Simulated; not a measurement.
# Two states of TiMnO2

```yaml
crystal:
  lattice:
    - [0.00000, 2.92255, 0.00000]
    - [2.80196, -1.46127, 0.00000]
    - [3.01317, 0.00000, -11.56768]
  atoms:
    - { symbol: Ti, position: [0.50000, 0.00000, 0.25000] }
    - { symbol: Ti, position: [0.50000, 0.00000, 0.75000] }
    - { symbol: Mn, position: [0.00000, 0.00000, 0.00000] }
    - { symbol: Mn, position: [0.00000, 0.00000, 0.50000] }
    - { symbol: O, position: [0.41600, 0.83200, 0.42850] }
    - { symbol: O, position: [0.41600, 0.83200, 0.92850] }
    - { symbol: O, position: [0.58400, 0.16800, 0.07150] }
    - { symbol: O, position: [0.58400, 0.16800, 0.57150] }
```

Level: PBE, with U_eff = 5.99 eV on Mn d, U_eff = 6.98 eV on Ti d (all-electron-ortho-atomic projectors); 420 eV; 7×7×2 Γ-centred mesh; fermi-dirac occupations (width 0.1 eV); the program, fixed geometry.

State A: Ti1 down, Ti2 down, Mn3 up, Mn4 up (collinear spin). State B: Ti1 up, Ti2 down, Mn3 up, Mn4 down (collinear spin).

Task: Which state is lower, and how do they differ?

Result: State A is lower by 1.8 meV an atom at zero smearing; in free energy at this smearing B lies +2.5 meV an atom from A. So small a gap isn't resolved on this mesh where a state is a metal.

```
state  free energy (meV/atom)  largest moment in a small sphere (μB)  net moment (μB/cell)  gap on mesh (eV)  pressure (GPa)  largest force (eV/Å)
    A                     0.0                                   3.23                  3.68             metal            39.4                  5.38
    B                     2.5                                   3.24                  0.00             metal            39.7                  5.48
```

Origin: a known structure type with other elements, at an estimated volume, so it need not be a known compound. Caveats: another magnetic order, which this cell may not hold, can open a gap; the k mesh is coarse if the cell is a metal; atoms or cell far from equilibrium.

Of two timed runs behind this (inputs of 8 atoms), the shorter took 3.4 min of wall time and the longer 3.5 min, on one thread (processor not recorded). The program was a development build.
